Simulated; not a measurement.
**Na2Se3: from a trial structure to a relaxed crystal**

These are results of DFT PBE, scalar-relativistic, plane waves, PAW, not measurements. Cutoff 420 eV, Γ-centred k mesh, Gaussian smearing, no spin polarisation in the final step.

The start puts Na2Se3 on the A-type sesquioxide structure type (P-3m1, No. 164), with Na in place of La, Se in place of O, at a guessed volume.

```xyz
5
Lattice="4.4300 0.0000 0.0000 -2.2150 3.8365 0.0000 0.0000 0.0000 6.8924" Properties=species:S:1:pos:R:3 pbc="T T T"
Na    0.0000    2.5577    1.6886
Na    2.2150    1.2788    5.2038
Se    0.0000    0.0000    0.0000
Se    0.0000    2.5577    4.4456
Se    2.2150    1.2788    2.4468
```

Cell and atoms relax at zero pressure; the relaxation can't lower the symmetry of the start. After a coarse first stage the cell is made exact in the group found at 0.06 Å.

Formation energies are uncorrected and refer to the elements' standard structures at the same level.

(1) What does it relax into?

(2) What are its volume, energy, density and gap?

## Answers

(1) It keeps P-3m1 (No. 164), but not the shape of the type it started on. Conventional cell: a = 4.457 Å, c = 8.269 Å. Around Na lie 3 Se at 2.86 Å, 1 Se at 3.20 Å, 3 Na at 3.59 Å and 3 Se at 3.63 Å; Se on Wyckoff site a (1 atom of the primitive cell) has 6 Na at 2.86 Å; Se on Wyckoff site d (2 atoms of the primitive cell) is coordinated by 3 Se at 2.65 Å.

```cif
data_structure
_symmetry_space_group_name_H-M 'P-3m1'
_symmetry_Int_Tables_number 164
_cell_length_a 4.4571
_cell_length_b 4.4571
_cell_length_c 8.2694
_cell_angle_alpha 90.000
_cell_angle_beta 90.000
_cell_angle_gamma 120.000
_cell_volume 142.27
loop_
_atom_site_label
_atom_site_type_symbol
_atom_site_symmetry_multiplicity
_atom_site_Wyckoff_symbol
_atom_site_fract_x
_atom_site_fract_y
_atom_site_fract_z
_atom_site_occupancy
Na1 Na 2 d 0.33333 0.66667 0.15176 1
Se1 Se 1 a 0.00000 0.00000 0.00000 1
Se2 Se 2 d 0.33333 0.66667 0.53824 1
```

(2) The volume per atom is 28.45 Å³, the density is 3.30 g/cm³ and the energy over the elements is -0.48 eV/atom. The gap on the 12×12×6 mesh is 0 eV (a metal).

The final run used a 12×12×6 mesh on its 5-atom cell and 0.10 eV smearing. The k mesh leaves about 4 meV/atom of noise in metals. A structure relaxed within its symmetry needn't be a true minimum.

Cost: 3 runs of about 4.9 core-minutes in all, on Arm Neoverse V2 (shared hosts).